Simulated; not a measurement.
Computed with DFT PBE, scalar-relativistic, plane waves, PAW. Settings of the last relaxation (8-atom cell): 420 eV, 4×4×6 k points, Gaussian smearing of 0.02 eV, no spin polarisation.

Formation energies are uncorrected and refer to the elements' standard structures at the same level.

Q: Propose a candidate for a tetragonal semiconductor made of Mg and Se, with a gap near 2.5 eV, a formation energy near −1.24 eV/atom and about 28 Å³ per atom, in a cell of 8 atoms.

A: MgSe, space group P4_2/mnm (No. 136). Mg has 4 Se at 2.58–2.61 Å; Se is surrounded by 4 Mg at 2.58–2.61 Å.

```
Mg Se
1.0
     7.23491    0.00000    0.00000
     0.00000    7.23491    0.00000
     0.00000    0.00000    4.29585
Mg Se
4 4
Direct
  0.67219 0.67219 0.00000
  0.82781 0.17219 0.50000
  0.32781 0.32781 0.00000
  0.17219 0.82781 0.50000
  0.81152 0.81152 0.50000
  0.68848 0.31152 0.00000
  0.18848 0.18848 0.50000
  0.31152 0.68848 0.00000
```

The volume per atom is 28.11 Å³, the density is 3.05 g/cm³ and the energy over the elements is −1.237 eV/atom. The gap on the 4×4×6 mesh of the 8-atom cell is 2.55 eV.

The cell was found from a structure generator's guess, not taken from experiment. Other answers may fit too; this one was computed.

Kohn–Sham gaps at this level usually fall short of measured ones. The reference form of Se is held partly by dispersion forces, which this level lacks. A later test with randomly moved atoms came back to the same energy, though modes that don't fit the test's cell weren't probed.

Wall times with 8 atoms in the input, where recorded: PBE single point, 10 s; PBE cell relaxation (2 runs), 65 to 72 s each. They ran on one thread of Arm Neoverse V2. Launch command: `dft run input.yaml --threads 1 --pin off --max-ram 2560MiB --backend cpu --events-out ev --progress --plain --runs-dir out`. Each time covers all that its run computed. The hosts were shared, and the program was a development build.
